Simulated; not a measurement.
Which arrangement of a defect in rocksalt LiH is lowest?

Calculated with an electronic-structure code (density functional theory, PAW, plane waves); no spin–orbit coupling unless a column names it. Supercell H30B2Li32, charge 0, a = 7.960 Å, b = 7.960 Å, c = 7.960 Å, α = 90.00°, β = 90.00°, γ = 90.00°, the single k point (¼, ¼, ¼) without its symmetry partners. All starts hold the same atoms, so total energies compare directly. Each was relaxed with PBEsol in a fixed cell; other functionals are single points on PBEsol atoms.

Starts (places in fractions of the cell):
- start 1: B started on a H site and B started on a H site, 4.87 Å apart on the ideal sites at (0.250, 0.500, 0.500; 0.000, 0.250, 0.000)
- start 2: B started on a H site and B started on a H site, 6.89 Å apart on the ideal sites at (0.250, 0.500, 0.500; 0.750, 0.000, 0.000)
- start 3: B started on a H site and B started on a H site, 3.98 Å apart on the ideal sites at (0.250, 0.500, 0.500; 0.250, 0.000, 0.500)
- start 4: B started on a H site and B started on a H site, 2.81 Å apart on the ideal sites at (0.250, 0.500, 0.500; 0.000, 0.250, 0.500)

Task: Which start is likely to end lowest, and by about how much?

Result: PBEsol: start 4, by 2.02 eV over the next; r²SCAN: start 4, by 2.18 eV over the next.

```csv
start,PBEsol energy above the lowest (eV),r²SCAN energy above the lowest (eV),"moment (μB; PBEsol, r²SCAN)",nearest atoms at the end (Å)
start 1,2.02,2.18,0 (no spin),"H 1.27, H 1.27, Li 1.96, Li 2.11"
start 2,2.26,2.45,0 (no spin),"H 1.22, H 1.29, Li 1.99, Li 2.11"
start 3,7.00,7.51,0 (no spin),"Li 1.99, Li 1.99, Li 2.15, Li 2.15"
start 4,0.00,0.00,0 (no spin),"H 1.33, B 1.58, Li 2.08, Li 2.10"
```

The functionals agree on the lowest. By r²SCAN the Boltzmann weight of the second against the lowest is about 1e-11 at 1000 K, before site counts and vibrations. In start 3 the two lie half a cell apart, so each meets a partner on both sides. In start 1, start 2 an atom moved over 1.2 Å, so the end is another structure than the start's name says.

Nearest atoms count from the first placed atom, else from the first vacant site. Each end is a point of small forces, not tested as a minimum, and a lower structure may exist that no start reached.

Timing: 8 timed runs behind this (inputs of 64 atoms) took 3.9 to 32 s of wall time each (median 4.8 s), on 8 threads of AMD EPYC 9R45 or Intel Xeon 6975P-C. For example: r2SCAN single point (4 runs), 3.9 to 4.9 s each; PBEsol relaxation (3 runs), 4.6 to 32 s each. Launch command: `dft run in.yaml --threads 8 --pin off --max-ram 13300MiB --runs-dir r --events-out ev --progress --plain`. The times give a sense of scale, and aren't a controlled comparison. The hosts were shared, and the program was a development build.
